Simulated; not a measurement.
The system is PdS.

```xyz
2
Lattice="0.0000 2.9610 2.9610 2.9610 0.0000 2.9610 2.9610 2.9610 0.0000" Properties=species:S:1:pos:R:3 pbc="T T T"
Pd    0.0000    0.0000    0.0000
S     1.4805    1.4805    1.4805
```

Measurements of this composition are mostly on another form, of space group No. 84.

- Program: an electronic-structure code
- Task: relaxation of cell and atoms
- Functional: PBE
- Dispersion: D3(BJ)-ATM
- Potentials or basis: built-in PAW
- Cutoff: 420 eV (not typed: the program's choice for these potentials)
- k mesh: 8 × 8 × 8
- Occupations: fermi-dirac, width 0.05 eV
- Spin: no spin polarisation

At the start: volume 25.96 Å³/atom.

Problem. Where does the relaxation end?

Solution. It ends after 6 steps and the volume is 19.38 Å³/atom (-25.4 %); space group F-43m (No. 216, to 0.05 Å).

Step by step:
```csv
step,energy change (eV),largest force (eV/Å),volume (Å³)
1,0.0000,0.0000,51.92
2,-0.5561,0.0000,44.69
3,-0.7685,0.0000,38.17
4,-0.7706,0.0000,39.02
5,-0.7713,0.0000,38.75
6,-0.7681,0.0000,38.75
```

Final structure:
```cif
data_structure
_symmetry_space_group_name_H-M 'P 1'
_symmetry_Int_Tables_number 1
_cell_length_a 3.7984
_cell_length_b 3.7984
_cell_length_c 3.7984
_cell_angle_alpha 60.000
_cell_angle_beta 60.000
_cell_angle_gamma 60.000
_cell_volume 38.75
loop_
_atom_site_label
_atom_site_type_symbol
_atom_site_fract_x
_atom_site_fract_y
_atom_site_fract_z
_atom_site_occupancy
Pd1 Pd 0.00000 0.00000 0.00000 1
S1 S 0.25000 0.25000 0.25000 1
```

Caveat: the volume moved by over 15 %; the plane-wave basis is chosen anew once the cell has moved, so the energies of steps on either side of that aren't comparable; pairwise dispersion overbinds metals, which lowers pressure and volume.

The run behind this (2 atoms in its input) took 8 s (wall time) on 2 threads of Arm Neoverse V1, with a peak memory of 0.33 GiB. Launch command: `dft run input.yaml --threads 2 --pin off --max-ram 5632MiB --backend cpu --events-out ev --progress --plain --runs-dir out`. The host was shared, so the time is rough. The program was a development build.
